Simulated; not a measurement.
## EuBr2 (CdCl2-type structure)

Computed with an electronic-structure code (plane waves, PAW, 420 eV cutoff): PBE, scalar-relativistic, collinear spin, Γ-centred 10×10×10 mesh, 0.05 eV Gaussian smearing. The datasets are the program's generated set soft_2.

```
Eu Br
1.0
     2.26189    1.30590    6.89951
    -2.26189    1.30590    6.89951
     0.00000   -2.61180    6.89951
Eu Br
1 2
Direct
  0.00000 0.00000 0.00000
  0.25709 0.25709 0.25709
  0.74291 0.74291 0.74291
```

The cell came from substitution into a structure type; no database entry of this phase was matched, which doesn't show that none exists.

Magnetic state: ferromagnetic, site spin moments Eu 6.88 μB.

The cell above was scaled in volume, and shape and atoms were relaxed at each volume within its symmetry. Energies are counted from the cell above.

The cell is relaxed to zero pressure at this level.

```
V (Å³/atom)  ΔE (meV/atom)  P (GPa)  gap on the mesh (eV)  largest moment (μB)
      39.13            0.7     0.17                  0.94                 6.87
      39.94            0.2     0.12                  0.95                 6.87
      40.76            0.0     0.00                  0.95                 6.88
      41.57            0.1    -0.10                  0.95                 6.88
      42.39            0.3    -0.11                  0.96                 6.88
      43.61            0.8    -0.08                  0.98                 6.88
      44.84              ?        ?                     ?                    ?
```

Task: Fill in the withheld row.

Result: ΔE (meV/atom): 1.4, P (GPa): -0.09, gap on the mesh (eV): 0.99, largest moment (μB): 6.88.

Task: Can a bulk modulus be trusted from these points?

Result: No. The energies are smooth (scatter 0.01 meV/atom), but the pressures don't fall steadily as the cell grows, and the fit's B0′ of 17.1 is out of the usual range: the curve is too flat or too lopsided over this range, as for soft or weakly bound crystals, and a third-order form can't fix it.

Semilocal functionals without a U place occupied f levels too high and empty ones too low, so gaps that touch them come out too small. No spin–orbit coupling, a notable omission for heavy elements. The run wasn't fully tested for a lower electronic state. Site moments are of spin, integrated over atomic spheres. The structure is built of weakly bound layers, and this functional has no dispersion term, so their spacing and all that hangs on it (volume, the soft elastic constants, low modes, dielectric constants) are poorly given. The moments were started parallel, and the real magnetic order may be another.

Cost: 7 of the runs behind this (inputs of 3 atoms) took 85 s to 2.8 min of wall time each (median 2.2 min), on 2 threads of Arm Neoverse V2. Launch command: `dft run input.yaml --threads 2 --pin off --max-ram 2662MiB --backend cpu --events-out ev --progress --plain --runs-dir out`. The hosts were shared, and the program was a development build.
